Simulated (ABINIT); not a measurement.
NdN:

```xyz
2
Lattice="3.3863 0.0000 0.0000 -1.6931 2.9326 0.0000 0.0000 0.0000 3.3048" Properties=species:S:1:pos:R:3 pbc="T T T"
Nd    0.0000    0.0000    0.0000
N     1.6931    0.9775    1.6524
```

The cell comes from a database or a generator and needn't be the stable form of this composition.

Base run:

* Program: ABINIT 10.8.3 (patched build)
* Functional: PBE
* Potentials or basis: JTH PAW PBE v2.0
* Cutoff: 707 eV
* k mesh: 6 × 6 × 6
* Occupations: gaussian, width 0.05 eV
* Spin: collinear spin, ferromagnetic start
* Starting moments: [3.0, 0.0] μB
* Fixed moment: 2 μB
* Hubbard terms: Nd f U = 4 eV

Its results: pressure -2.0 GPa; net moment 2.00 μB per cell; site moments Nd +2.56; N -0.18 μB.

Problem. The run is repeated on the same cell with these changes: fixed moment from 2 μB to none; hubbard terms from Nd f U = 4 eV to Nd f U = 4 eV, J = 0.5 eV. What comes out?

Solution. Pressure 1.7 GPa; net moment 3.00 μB per cell; site moments Nd +3.00; N -0.06 μB.

Caveats: the magnetic or orbital state may not be the lowest; the total moment is fixed, so each spin has its own Fermi level (some runs).

Timing: of two timed runs behind this (PBE+U single point; inputs of 2 atoms), the shorter took 85 s of wall time and the longer 94 s, on one thread of Intel Xeon 6975P-C (Granite Rapids). Launch command: `abinit run.abi > log 2>&1`. The hosts were shared, so the times are rough.
